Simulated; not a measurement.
## Structure relaxation of Y₂Si₂Rh

Level of theory: DFT PBEsol, scalar-relativistic, plane waves, PAW. Cutoff 420 eV, Γ-centred k mesh, Gaussian smearing, no spin polarisation in the final step.

A relaxed cell is given with its space group left out.

```
CELL_PARAMETERS angstrom
3.97676 0.00000 0.00000
-1.98838 3.44398 0.00000
0.00000 0.00000 7.69048
ATOMIC_POSITIONS crystal
Y 0.33333 0.66667 0.31467
Y 0.66667 0.33333 0.68533
Si 0.33333 0.66667 0.90355
Si 0.66667 0.33333 0.09645
Rh 0.00000 0.00000 0.00000
```

The zero of energy is the elements' standard structures at the same level; no fitted shifts are applied.

Q: What space group does it have?

A: P-3m1 (No. 164). Conventional cell: a = 3.977 Å, c = 7.690 Å. Around Y lie 3 Si at 2.84 Å and 1 Si at 3.16 Å (next Rh at 3.34 Å); around Si lie 3 Rh at 2.41 Å, 3 Si at 2.73 Å, 3 Y at 2.84 Å and 1 Y at 3.16 Å; Rh has 6 Si at 2.41 Å.

Q: How far does it lie from the elements in energy?

A: -0.80 eV/atom.

Q: Is it a metal?

A: Yes, bands cross the Fermi level on the 12×12×6 mesh.

The final run used a 12×12×6 mesh on its 5-atom cell and 0.10 eV smearing. For metals, differences of a few meV/atom aren't resolved. The cell came from a trial start, so Y₂Si₂Rh may not exist in this structure.

Cost: 3 runs of about 2.3 core-minutes in all, on Arm Neoverse V2 (shared hosts).